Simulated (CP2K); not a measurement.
NbW:

```
Nb W
1.0
     3.78916    0.00000    0.00000
     1.89458    3.28151    0.00000
     1.89458    1.09384    3.09384
Nb W
1 1
Direct
  0.00000 0.00000 0.00000
  0.50000 0.50000 0.50000
```

The cell was built by a generator and needn't be a form met in nature.

Program: CP2K 2026.2. Alike in all runs: potentials or basis POTENTIAL_UZH Nb GTH-PBE-q13, W GTH-PBE-q14; TZVP-MOLOPT-PBE-GTH basis; no spin polarisation; cell as given; k mesh 9 × 9 × 9; smearing fermi-dirac 0.05 eV.

Q: Order these runs on this cell by their pressure, lowest first.
A. level LDA; NGRIDS 4; hirshfeld SHAPE_FUNCTION GAUSSIAN; VORONOI_RADII COVALENT; CUTOFF of the grids 675 Ry
B. level MS2; NGRIDS 4; hirshfeld SHAPE_FUNCTION GAUSSIAN; VORONOI_RADII COVALENT; CUTOFF of the grids 675 Ry
C. level AM05; NGRIDS 4; hirshfeld SHAPE_FUNCTION GAUSSIAN; VORONOI_RADII COVALENT; CUTOFF of the grids 675 Ry
D. level BLYP; NGRIDS 4; hirshfeld SHAPE_FUNCTION GAUSSIAN; VORONOI_RADII COVALENT; CUTOFF of the grids 675 Ry
E. level PBE; NGRIDS 5; CUTOFF of the grids 450 Ry

A: A (-7.6 GPa), C (-5.7 GPa), B (-1.3 GPa), E (0.2 GPa), D (7.5 GPa).

Caveats: the basis of atomic orbitals isn't converged, which shifts pressures, moduli and gaps; the potentials were made for another functional, which shifts forces and pressure (some runs).

Time and hardware: 5 timed runs behind this (inputs of 2 atoms) took 1.7 to 4.6 min of wall time each (median 1.8 min), on one thread of AMD EPYC 9R45 (Zen 5) or Intel Xeon 6975P-C (Granite Rapids). Among them: PBE single point, 1.7 min. Launch command of the longest: `OMP_NUM_THREADS=1 cp2k.psmp -i nbw_charges.inp -o nbw_charges.out`. The hosts were shared with other jobs, which can slow a run.
